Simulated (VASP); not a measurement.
**KCl: single point with r2SCAN**

**Measured values to compare with.**

A printed reference work, monograph reports, for a bulk crystal of KCl: band gap 8.68 eV.

The system is KCl.

```
K Cl
1.0
     0.00000    3.18554    3.18554
     3.18554    0.00000    3.18554
     3.18554    3.18554    0.00000
K Cl
1 1
Cartesian
  0.0000 0.0000 0.0000
  3.1855 3.1855 3.1855
```

* Program: VASP 6.6.1
* Task: single point
* Functional: r2SCAN
* Potentials or basis: VASP PAW PBE potentials, release 64 (K_sv, Cl)
* Cutoff: 550 eV
* k mesh: 6 × 6 × 6
* Occupations: gaussian, width 0.05 eV
* Spin: no spin polarisation

```
Pressure               : -0.7 GPa
Band gap on the k mesh : 5.70 eV
```

Levels at points of the mesh, in eV from the valence-band top:
```tsv
k point	band 6	band 7	band 8	band 9	band 10	band 11
(0.00, 0.00, 0.00)	0.00	0.00	0.00	5.70	9.02	9.02
(0.50, 0.00, 0.00)	-0.98	-0.29	-0.29	8.02	9.09	11.20
(0.50, 0.50, 0.00)	-0.64	-0.22	-0.22	7.06	9.04	10.47
```

Run time: 92 s on 1 thread of Intel Xeon 8481C, with other jobs on the host, peak memory 0.22 GiB.

A measured gap of KCl is 8.68 eV (a printed reference work, monograph); the calculated 5.70 eV misses it by -2.98 eV. The value is that of r2SCAN, without temperature or zero-point motion.

Caveat: the PAW data sets were made with another functional, which shifts forces and pressure a little.
